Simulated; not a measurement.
# Thickness series of a TaN/SiC/MgB2 junction, part 3 of 6

Aim: the conductance of TaN/SiC/MgB2 junctions as the barrier thickens. The lower electrode is TaN rock salt(111), the upper one MgB2 AlB2(0001); the barrier is SiC wurtzite(0001) (whole bilayers). In the first transport cell, after relaxation, the nearest pair of electrode and barrier is Ta–C at 2.13 Å, along the normal, at the lower face and Mg–Si at 2.95 Å, at a slant, at the upper one. All share a net of side 3.108 Å, which strains the lower electrode by -0.6 %, the upper one by +1.2 % and the barrier by +0.6 %, against typed lattice constants near PBE's. The first steps treat the bulk electrodes alone.

PBE DFT, plane waves, PAW files (the session's first sound run).

So far. Step 4 (Relaxing the interfaces): The largest force component on a free atom ends at 0.027 eV/Å. The work functions of the outer faces are 5.64 and 5.85 eV.

### Step 5. Transmission over a wide range of energy

This step: PBE DFT, plane waves, PAW files; ballistic transmission by layer matching between semi-infinite leads.

System of this step: TaN/SiC/MgB2. The cell holds 45 atoms: 8 Ta, 7 N, 4 C, 4 Si, 8 Mg and 14 B. Its edges and angles: a = 3.108 Å, b = 3.108 Å, c = 69.318 Å, α = 90.0°, β = 90.0°, γ = 120.0°. Regions: left electrode, 15 atoms (8 Ta and 7 N); barrier, 8 atoms (4 C and 4 Si); right electrode, 22 atoms (8 Mg and 14 B). Vacuum lies along c.

The relaxed core is set between ideal electrode layers (this cell holds 8 atomic planes between the electrodes; where that differs from the relaxed slab, whole periods were copied in or cut out without a new relaxation), which the solver continues as semi-infinite leads. A wide energy window on a coarse mesh (12×12) shows where the Fermi level lies against the barrier's bands; the projected density of states shows how far the metals' states reach in.

input.yaml reads:

```yaml
crystal:
  lattice:
    - [3.108, 0.0, 0.0]
    - [-1.554, 2.691606955, 0.0]
    - [0.0, 0.0, 69.3181593303]
  atoms:
    - { symbol: Ta, position: [0.33333333, 0.66666667, 0.1009836393] }
    - { symbol: "N", position: [0.66666667, 0.33333333, 0.119484528] }
    - { symbol: Ta, position: [0.0, 0.0, 0.1379854167] }
    - { symbol: "N", position: [0.33333333, 0.66666667, 0.1564863054] }
    - { symbol: Ta, position: [0.66666667, 0.33333333, 0.174987194] }
    - { symbol: "N", position: [0.0, 0.0, 0.1934880827] }
    - { symbol: Ta, position: [0.33333333, 0.66666667, 0.2119889714] }
    - { symbol: "N", position: [0.66666667, 0.33333333, 0.2304898601] }
    - { symbol: Ta, position: [0.0, 0.0, 0.2489907488] }
    - { symbol: "N", position: [0.33333333, 0.66666667, 0.2674916374] }
    - { symbol: Ta, position: [0.66666667, 0.33333333, 0.2859925261] }
    - { symbol: "N", position: [0.0, 0.0, 0.3044934148] }
    - { symbol: Ta, position: [0.33333333, 0.66666667, 0.3229943035] }
    - { symbol: "N", position: [0.66666667, 0.33333333, 0.3414951922] }
    - { symbol: Ta, position: [0.0, 0.0, 0.3608994785] }
    - { symbol: C, position: [0.0, 0.0, 0.3916103117] }
    - { symbol: Si, position: [0.33333333, 0.66666667, 0.4000598594] }
    - { symbol: C, position: [0.33333333, 0.66666667, 0.4278760846] }
    - { symbol: Si, position: [0.0, 0.0, 0.4367461506] }
    - { symbol: C, position: [0.0, 0.0, 0.4643771517] }
    - { symbol: Si, position: [0.33333333, 0.66666667, 0.4733096063] }
    - { symbol: C, position: [0.33333333, 0.66666667, 0.5009435419] }
    - { symbol: Si, position: [0.0, 0.0, 0.5103720662] }
    - { symbol: Mg, position: [0.33333333, 0.66666667, 0.5440850898] }
    - { symbol: B, position: [0.66666667, 0.33333333, 0.5697620678] }
    - { symbol: B, position: [0.0, 0.0, 0.5697620678] }
    - { symbol: Mg, position: [0.33333333, 0.66666667, 0.5950893211] }
    - { symbol: B, position: [0.66666667, 0.33333333, 0.6204165744] }
    - { symbol: B, position: [0.0, 0.0, 0.6204165744] }
    - { symbol: Mg, position: [0.33333333, 0.66666667, 0.6457438277] }
    - { symbol: B, position: [0.66666667, 0.33333333, 0.671071081] }
    - { symbol: B, position: [0.0, 0.0, 0.671071081] }
    - { symbol: Mg, position: [0.33333333, 0.66666667, 0.6963983343] }
    - { symbol: B, position: [0.66666667, 0.33333333, 0.7217255876] }
    - { symbol: B, position: [0.0, 0.0, 0.7217255876] }
    - { symbol: Mg, position: [0.33333333, 0.66666667, 0.7470528409] }
    - { symbol: B, position: [0.66666667, 0.33333333, 0.7723800942] }
    - { symbol: B, position: [0.0, 0.0, 0.7723800942] }
    - { symbol: Mg, position: [0.33333333, 0.66666667, 0.7977073475] }
    - { symbol: B, position: [0.66666667, 0.33333333, 0.8230346008] }
    - { symbol: B, position: [0.0, 0.0, 0.8230346008] }
    - { symbol: Mg, position: [0.33333333, 0.66666667, 0.8483618541] }
    - { symbol: B, position: [0.66666667, 0.33333333, 0.8736891074] }
    - { symbol: B, position: [0.0, 0.0, 0.8736891074] }
    - { symbol: Mg, position: [0.33333333, 0.66666667, 0.8990163607] }
kpoints:
  mp_grid: { grid: [12, 12, 1] }
scf:
  occupations: { method: fermi_dirac, width: 0.1 }
  max_iter: 150
hamiltonian:
  xc: pbe
output:
  transmission:
    kmesh: [12, 12]
    e_range: [-4, 2]
    de: 0.1
    leads: [[6, 8], [33, 36]]
  dos: { projected: true, e_range: [-6, 5], de: 0.05 }
  write_potential: true
  write_density: true
  volumetric_format: npy
  elf: true
```

Command:

```bash
$ dft run input.yaml --threads 4 --pin off --max-ram 10240MiB --backend cpu --events-out ev --progress --plain --runs-dir out
```

Numbers of over 12 decimals in the logs are rounded to 6 here.

The program printed:

```text
[...]
Crystal: 45 atoms, lattice volume = 579.882 Å³
Basis set: ecut = 420 eV, 11247 PW (Γ)
Bands: 192, of which v1, the nominal top of the filled ones, is band 147 counted from 1 (146 counted from 0)
Symmetry: 6 space group operations
[...]
k-points: 19 of 144 (time reversal used)
[...]
SCF iter   1: F=—  HF=-103281.616958 eV  |F-HF|=—  |Δ(HF+E_count)|=         —  Δρ=1.92e-2  dr2=1.34e3  ethr=1.77e-3  ⟨swp⟩=7.4  Hψ=17364  notcnv=0  defer=185
[...]
SCF iter  10: F=-103279.384208 eV  HF=-103279.384208 eV  |F-HF|=5.30e-9  |Δ(HF+E_count)|=   1.18e-8  Δρ=6.18e-7  dr2=7.78e-9  ethr=3.41e-11  ⟨swp⟩=16.6  Hψ=14294  notcnv=0
SCF 1 converged in 10 iterations: F = -103279.384208 eV  dr2 = 7.78e-9
[...]
transmission: 118 of 1159 steps passed
transmission: 232 of 1159 steps passed
[...]
transmission: 1159 of 1159 steps passed
WARN: The output density's exchange-correlation potential varies sharply where the density is thin. Do not read a vacuum level from v_tot or v_xc, or from such a field of the output density. On a cell that repeats whose density bears no net charge and no dipole along the vacuum's axis use v_es (v_loc + v_h of the components); under efield.dipole_correction with no amplitude use v_es + v_field, which holds any externa [...]
SCF converged after 10 iterations
Free energy (F): -103279.384208 eV
[...]
Internal energy: -103278.935977 eV  (E = F + TS)
E sigma→0 (E₀):  -103279.160092 eV
Entropy (-TS):   -0.448230 eV (-9.961 meV/atom)
Fermi energy:    10.259006 eV
[...]
--- Band table (eV; the first three rows and the last of 19) ---
  k-point 0: bands = [... 143 lower, 10.6194, 10.6194, 10.6801, 10.6801, 10.7526, 10.7526, 10.7955, 10.7955, ... 41 higher]
  k-point 1: bands = [... 143 lower, 10.3070, 10.3388, 10.3495, 10.3980, 10.4040, 10.4124, 10.4685, 10.5526, ... 41 higher]
  k-point 2: bands = [... 143 lower, 9.7781, 9.8450, 9.9245, 9.9909, 10.0295, 10.0329, 10.0972, 10.2757, ... 41 higher]
  k-point 18: bands = [... 143 lower, 9.8245, 10.0121, 10.0168, 10.0498, 10.3448, 10.4212, 10.6239, 10.7908, ... 41 higher]
--- Transmission ---
  basis      : 73 plane waves across, 61 finite elements along
  points     : 19, standing for a mesh of 12 x 12
  energies   : 61 from -4.000000 to 2.000000 eV about the Fermi level, 0.100000 eV apart; the leads are filled to 0.000000 eV, and channels, transmission and decay are at 0.000000 eV
  crystal 0  : Ta1N1, at the sites [6, 8], period 2.5649 Å, over 17.95 Å; its Hamiltonian steps by up to 13.1 meV
    offset         : up to 0.0000 Å between an atom of the period and one for which it stands
    channels       : 1.875000e0 a spin
    conductance    : none, the energies end too early or step too widely for 300 K: set another output.transmission.e_range or a lower de, or, where they end at an eighth of basis.ecutwfc, a higher one
    slowest decay  : 0.0292 /Å at (0.3333, 0.3333)
  crystal 1  : Mg1B2, at the sites [33, 36], period 3.5113 Å, over 24.58 Å; its Hamiltonian steps by up to 18.2 meV
[...]
channels       : 8.194444e-1 a spin
[...]
slowest decay  : 0.1366 /Å at (0.3333, 0.0833)
  junction   : crystal 0 to crystal 1, 17.13 to 47.97 Å
    transmission   : 3.155447e-2 a spin
[...]
```

Run time: 2.8 min. Hardware: 4 threads of Arm Neoverse V2, shared host; peak memory 3.9 GiB; 11 min of CPU time.

This run has no spin polarisation although its electron count is odd.

This step gave:

```yaml
free_energy: -103279.3842 eV
fermi_energy: 10.26 eV
level_to_which_the_leads_are_filled: 0 eV from the Fermi level
transmission_at_the_fermi_level_a_spin_zone_mean: 0.03155
channels_of_the_lower_lead: 1.875
channels_of_the_upper_lead: 0.8194
potential_step_in_the_lower_lead: 13.1 meV
potential_step_in_the_upper_lead: 18.2 meV
```

One spin. The transmission, zone mean by energy, zero at the Fermi level:

energy (eV), transmission, zone mean and a bar:
```
    -4.00      0.014 ##
    -3.80      0.055 ##########
    -3.60      0.018 ###
    -3.40      0.056 ##########
    -3.20      0.068 ############
    -3.00      0.164 ##############################
    -2.90      0.167 ##############################
    -2.80      0.134 ########################
    -2.60      0.147 ##########################
    -2.30      0.050 #########
    -2.10      0.146 ##########################
    -1.90      0.058 ##########
    -1.80      0.078 ##############
    -1.70      0.025 ####
    -1.50      0.026 ####
    -1.30      0.026 #####
    -1.10      0.012 ##
    -0.90      0.013 ##
    -0.70      0.019 ###
    -0.50      0.052 #########
    -0.30      0.044 ########
    -0.10      0.031 #####
     0.00      0.032 ######
     0.10      0.027 #####
     0.30      0.032 ######
     0.60      0.002 
     0.80      0.001 
     1.00      0.001 
     1.20      0.001 
     1.40      0.002 
     1.60      0.002 
     1.80      0.003 
     2.00      0.004 #
```

One spin. Open channels, zone mean against energy, zero at the Fermi level:

```
energy (eV)  lower lead  upper lead
      -4.00       0.333       0.757
      -3.70       0.396       0.965
      -3.40       0.396        1.03
      -3.10       0.646       0.861
      -2.90       0.729        1.07
      -2.60       0.729        1.02
      -2.30       0.938        1.02
      -2.00        1.03           1
      -1.70        1.25       0.882
      -1.40        1.38       0.840
      -1.10        1.46       0.944
      -0.90        1.54       0.903
      -0.60        1.58       0.736
      -0.30        1.88       0.861
       0.00        1.88       0.819
       0.30        1.85       0.611
       0.60        1.97       0.646
       0.90        2.14       0.590
       1.10        2.35       0.590
       1.40        2.60       0.632
       1.70        2.81       0.632
       2.00        2.81       0.653
```

Transmission over k1 and k2. At 0.0000 eV from the Fermi level.

Ten even steps from '_' (0.000) to '@' (0.266):
```
________________........
@@______________@@..__..
::________________::....
@@__________________@@..
________________________
________________________
________________________
@@..@@__________________
::....::________________
@@..__..@@______________
__........______________
____@@::@@______@@::@@__
```
Columns: k1 (b1) from -0.5 to 0.417; rows upwards: k2 (b2) from -0.5 to 0.417.

Open channels of the lower lead over k1 and k2. At 0.0000 eV from the Fermi level.

Ten even steps from '0' (0.00) to '9' (3.00):
```
336666333663
363636363606
666999966666
363999993633
366999999663
333999999933
336699999966
333639999936
666666999966
360636363636
336633366663
333633333633
```
Columns: k1 (b1) from -0.5 to 0.417; rows upwards: k2 (b2) from -0.5 to 0.417.

Open channels of the upper lead over k1 and k2. At 0.0000 eV from the Fermi level.

Ten even steps from '0' (0.00) to '9' (2.00):
```
950000599999
900000009999
900000000999
900000000099
900005500009
950005050005
990000550000
999000000000
999900000000
999990000000
999999500005
999999999999
```
Columns: k1 (b1) from -0.5 to 0.417; rows upwards: k2 (b2) from -0.5 to 0.417.

Projected DOS an atom over height of the atomic layer and energy from the Fermi level. Layers: Ta N Ta N Ta N Ta N Ta N Ta N Ta N Ta C Si C Si C Si C Si Mg B2 Mg B2 Mg B2 Mg B2 Mg B2 Mg B2 Mg B2 Mg; projections on atoms miss part of the total, and the computed bands can run out at the top of the range; a column is the mean of 3 neighbouring layers, the last of those left over.

Ten even steps from '_' (0.00 states/eV) to '@' (1.23 states/eV), each cell a mean:
```
++==++==**::--::..........
++--==--**..::::........__
==------**::::..____..__..
++++%%++++..::::..________
%%++%%++%%____....______..
@@++%%++%%____..__________
@@++@@++**______________..
##--**==++______________..
**--++::++______________..
==::--::++______......__::
++::==::++____..::..::..::
**::--::--....--::......::
==::::::--::....::..::..::
--..::..--++::::::..::..::
::..::..--++--::--..--..::
::......::====::::..::..::
..__..__..====--::..::..::
________..--::::::..::..::
__________----::::..::....
__........--::::......__..
::--::----::::::......__..
====--==++::::....__..__..
```
Columns: height of the atomic layer (Å) from 8.28 to 61.4 (not evenly spaced); rows upwards: energy from the Fermi level (eV) from -6 to 5.

Electrostatic potential energy in the ca plane at fractional y = 0.667, with atoms of Ta and N and Si and C and Mg within 0.2 Å of it. With pseudopotentials it is smooth inside the atoms' cores, unlike the true potential.

Values in eV, 5 rows by 16 columns, each cell a mean:
```
  7  10  10  12   4   5  11  10   9   8  11  11   6  11  10   9
  9   9   4  11   6   8   9   6  10   9   6   9   9   9   6  10
 11  -4 -34  -2 -21  11  -5 -29   9  10 -27  -7  12  -2 -31   8
 11  -9 -44  -9 -35  10 -11 -42   8   9 -38 -14  12  -7 -44   8
 10   6  -6   8   3   9   6  -2  10  10  -1   5  10   7  -2  10
```
Columns run along c (16.0 Å, from fractional 0.44 to 0.67 of the cell; values clipped at the 3rd and 97th percentile), rows up along a (3.1 Å). Atoms in or near the plane, at fractional coordinates: Si at (0.47, 0.33), C at (0.50, 0.33), Mg at (0.54, 0.33), Mg at (0.60, 0.33), Mg at (0.65, 0.33).

ELF in the ca plane at fractional y = 0.667, with atoms of Ta and N and Si and C and Mg within 0.2 Å of it. It is the smooth field of the valence electrons, not physical close to the nuclei.

Ten even steps from '0' (0.04) to '9' (0.90), each cell a mean:
```
33457773102454457642247999873125899986213689
23457763001444457752257999974236899986313789
42257874235787545410025777741003678763001477
51136643688888522002201333301220233320121023
51022123897247410033330000003331000001433000
51022123897137410033330000003232000001323000
51136633688788521013301222201320122210231022
42257874346888544310015677640002577762000367
```
Columns run along c (16.0 Å, from fractional 0.44 to 0.67 of the cell), rows up along a (3.1 Å). Atoms in or near the plane, at fractional coordinates: Si at (0.47, 0.33), C at (0.50, 0.33), Mg at (0.54, 0.33), Mg at (0.60, 0.33), Mg at (0.65, 0.33).

Valence density in the ca plane at fractional y = 0.667, with atoms of Ta and N and Si and C and Mg within 0.2 Å of it. It is the smooth field of the valence electrons, not physical close to the nuclei.

Ten steps, logarithmic in the rise over the least value, from '0' (0.1 e/Å³) to '9' (4.2 e/Å³), each cell a mean:
```
56555543334554566423445420023432234544200234
66655543334555566423445420023432234543200233
45444445554444454322345432245543223454322455
43333368986432333212344444567653113444345676
53222489998422233211232135678763002321356787
53222489998422233211231035678763002320356787
43223468997432333211344344567753113443445677
44444445654443444322345432345543123454323455
```
Columns run along c (16.0 Å, from fractional 0.28 to 0.51 of the cell), rows up along a (3.1 Å). Atoms in or near the plane, at fractional coordinates: Ta at (0.32, 0.33), Si at (0.40, 0.33), C at (0.43, 0.33), Si at (0.47, 0.33), C at (0.50, 0.33).

At the Fermi level the transmission is 0.032, as a zone mean for one spin on this coarse mesh. At the Fermi level the layers of this cell's barrier hold from 0.0066 to 0.070 states an eV and atom. In the worse lead the potential repeats within 18 meV, which the program lets pass.

(Part 3 of 6 ends here.)

[Logs are printed without paths, hosts, clocks, repeated set-up lines and the standing remarks that a program may print on its own settings, such as how far it seeks lower states.]

[Hosts, paths, dates, database ids (printed as entryN), source tags and the programs' standing remarks are cut or masked in the printed files.]
